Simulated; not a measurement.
## Relaxing zirconium (fcc)

Computed with DFT, PBE, plane waves (420 eV) with PAW, scalar-relativistic.

k-point mesh 12×12×12, Fermi-Dirac smearing 0.1 eV, no spin polarisation. Cell and atoms relax.

Starting structure:

```
Zr
1.0
     0.00000    2.26633    2.26633
     2.26633    0.00000    2.26633
     2.26633    2.26633    0.00000
Zr
1
Direct
  0.00000 0.00000 0.00000
```

Problem. What cell does the relaxation end in?

Solution. Fm-3m with a = 4.528 Å; 23.21 Å³ per atom against 23.28 at the start (-0.3 %).

Problem. How much energy does the relaxation gain?

Solution. 0.1 meV per atom.

Path of the relaxation (the plane waves are chosen anew near the end, which can shift the energy a little):

| step | E − E(final) (meV/atom) | V (Å³/atom) | P (GPa) | max force (eV/Å) |
| --- | --- | --- | --- | --- |
| 0 | 0.07 | 23.281 | -0.28 | 0.000 |
| 1 | 0.03 | 23.145 | 0.24 | 0.000 |
| 2 | -0.01 | 23.207 | 0.00 | 0.000 |
| 3 | 0.00 | 23.207 | 0.00 | 0.000 |

Run time: the PBE relaxation behind this took 6.2 s on one thread (processor not recorded). The program was a development build.
